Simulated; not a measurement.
**RaBr2: finding the volume of zero pressure**

One table from this session's results is given with a row withheld; the runs are named, their logs left out.

Program: an electronic-structure code. Level of theory: DFT PBE+D3(BJ), scalar-relativistic, plane waves, PAW. These are calculated values, not measurements.

1 further run of the same task is left out (it didn't finish).

### The system as given

Symmetry: P-3m1, No. 164, trigonal system. Conventional cell: a = 5.213 Å, b = 5.213 Å, c = 8.409 Å, α = 90.00°, β = 90.00°, γ = 120.00°. Around Ra (site symmetry -3m) lie 6 Br at 3.68 Å. Around Br (site symmetry 3m) lie 3 Ra at 3.68 Å.

As a file:

```cif
data_structure
_symmetry_space_group_name_H-M 'P-3m1'
_symmetry_Int_Tables_number 164
_cell_length_a 5.2127
_cell_length_b 5.2127
_cell_length_c 8.4091
_cell_angle_alpha 90.000
_cell_angle_beta 90.000
_cell_angle_gamma 120.000
_cell_volume 197.88
loop_
_atom_site_label
_atom_site_type_symbol
_atom_site_symmetry_multiplicity
_atom_site_Wyckoff_symbol
_atom_site_fract_x
_atom_site_fract_y
_atom_site_fract_z
_atom_site_occupancy
Ra1 Ra 1 a 0.00000 0.00000 0.00000 1
Br1 Br 2 d 0.33333 0.66667 0.25200 1
```

Set-up of the first run:

input.yaml reads:

```yaml
crystal:
  lattice:
    - [5.2126775, 0.0, 0.0]
    - [-2.60633875, 4.5143111367, 0.0]
    - [0.0, 0.0, 8.409130684]
  atoms:
    - { symbol: Ra, position: [0.0, 0.0, 0.0] }
    - { symbol: Br, position: [0.3333333333, 0.6666666667, 0.252] }
    - { symbol: Br, position: [0.6666666667, 0.3333333333, 0.748] }
basis:
  ecutwfc: 600
  ecutrho_ratio: 5
kpoints:
  mp_grid: { grid: [6, 6, 2] }
hamiltonian:
  xc: pbe
  dispersion: d3bj
scf:
  occupations: { method: gaussian, width: 0.1 }
output:
  forces: true
  stress: true
  eigenvalues: true
relax:
  adjacent_minimum: "off"
  f_tol: 0.03
  max_steps: 40
  cell: { stress_tol: 0.3, fix: [volume] }
```

On the command line:

```sh
> dft run input.yaml --threads 2 --pin off --max-ram 4096MiB --backend cpu --events-out ev --progress --plain --runs-dir out
```

Among the steps run: Coarse mesh, 65.96 Å³/atom; Coarse mesh, 65.70 Å³/atom; Coarse mesh, 64.79 Å³/atom; Coarse mesh, 62.93 Å³/atom; Fine mesh, 62.93 Å³/atom; Fine mesh, 62.67 Å³/atom; Fine mesh, 59.54 Å³/atom; Fine mesh, 56.56 Å³/atom; Fine mesh, 53.73 Å³/atom; Fine mesh, 51.05 Å³/atom; Fine mesh, 48.50 Å³/atom; Fine mesh, 46.07 Å³/atom; Fine mesh, 43.77 Å³/atom; Fine mesh, 43.16 Å³/atom.

One table of the session follows, with a row left open; its other results are not shown here.

It belongs to the step «Pressure against volume». 

```
 mesh  volume (Å³/atom)  pressure (GPa)
6×6×2            65.960           -0.25
6×6×2            65.696           -0.19
6×6×2            64.787           -0.14
6×6×2            62.925           -0.05
6×6×4            62.925           -0.26
6×6×4            62.674           -0.25
6×6×4            59.540           -0.36
6×6×4            56.563           -0.46
6×6×4            53.735           -0.56
6×6×4            51.048           -0.63
6×6×4            48.496           -0.60
6×6×4            46.071           -0.44
6×6×4            43.767           -0.11
6×6×4            43.158               ?
```

**Question.** Estimate the row for 6×6×4, 43.158.

As computed: pressure (GPa): 0.01. In the column «pressure (GPa)» it is the highest.

Time and hardware: 14 timed runs behind this (PBE+D3(BJ) fixed-volume relaxation; inputs of 3 atoms) took 6.3 to 27 s of wall time each (median 20 s), on 2 threads of Arm Neoverse V2. The hosts were shared, so the times are rough. The program was a development build.
